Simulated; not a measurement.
Level of theory: DFT PBE, scalar-relativistic, plane waves, PAW. All cells share a 420 eV cutoff and Γ-centred k meshes spaced about 0.3 Å⁻¹ or finer (0.25 for metals, 2π included). No spin polarisation.

Relaxed structures of BaGaSiCl, with energies over the first row. Coordination counts Ba, Ga or Si atoms around Cl (for each partner element, those within 1.25 times its shortest distance or 1.15 times the sum of covalent radii, where it is the nearest in units of that sum or under 1.3).

```csv
#,form,sites,V (Å³/atom),coordination,ΔE (meV/atom)
1,P4/nmm,Ba 2c; Ga 2a; Si 2c; Cl 2c,25.7,Cl 5,0
2,P3m1,Ba 1b; Ga 1a; Si 1c; Cl 1a,32.5,Cl 3,116
```

A further structure, relaxed alike:

```
Ba Ga Si Cl
1.0
     4.76259    0.00000    0.00000
     0.00000    4.76259    0.00000
     0.00000    0.00000    9.51231
Ba Ga Si Cl
2 2 2 2
Direct
  0.00000 0.50000 0.70537
  0.50000 0.00000 0.29463
  0.00000 0.50000 0.11336
  0.50000 0.00000 0.88663
  0.00000 0.00000 0.00000
  0.50000 0.50000 0.00000
  0.00000 0.00000 0.50000
  0.50000 0.50000 0.50000
```

Q: Place it among the others.

A: It falls between rows 1 and 2, 36 meV/atom above row 1, with space group P4/nmm (No. 129) and 27.0 Å³/atom. Counting Ba, Ga or Si atoms around Cl, this cell has Cl 4 and row 1 has Cl 5. Ba has 4 Cl at 3.08 Å, 4 Si at 3.68 Å and 5 Ga at 3.78–3.88 Å; around Ga lie 4 Si at 2.61 Å and 5 Ba at 3.78–3.88 Å; around Si lie 4 Ga at 2.61 Å, 4 Si at 3.37 Å and 4 Ba at 3.68 Å; Cl is surrounded by 4 Ba at 3.08 Å and 4 Cl at 3.37 Å.

Weakly bound directions are ill-defined at this level, which has no dispersion term (P3m1), and this can change margins and order among such cells. With atoms moved at random, row 1 came back. Row 2 and the further cell had no clear such test and can be saddle points.

Wall times, where recorded: PBE cell relaxation (3 runs, 4 to 8 atoms), 2.3 to 16 min each on one thread; PBE phonon run, 22 min on 3 threads. They ran on Arm Neoverse N1. Launch command of the longest: `dft run input.yaml --threads 3 --pin off --max-ram 7680MiB --backend cpu --events-out ev --progress --plain --runs-dir out`. The times give a sense of scale, and aren't a controlled comparison. The hosts were shared with other jobs. The program was a development build.
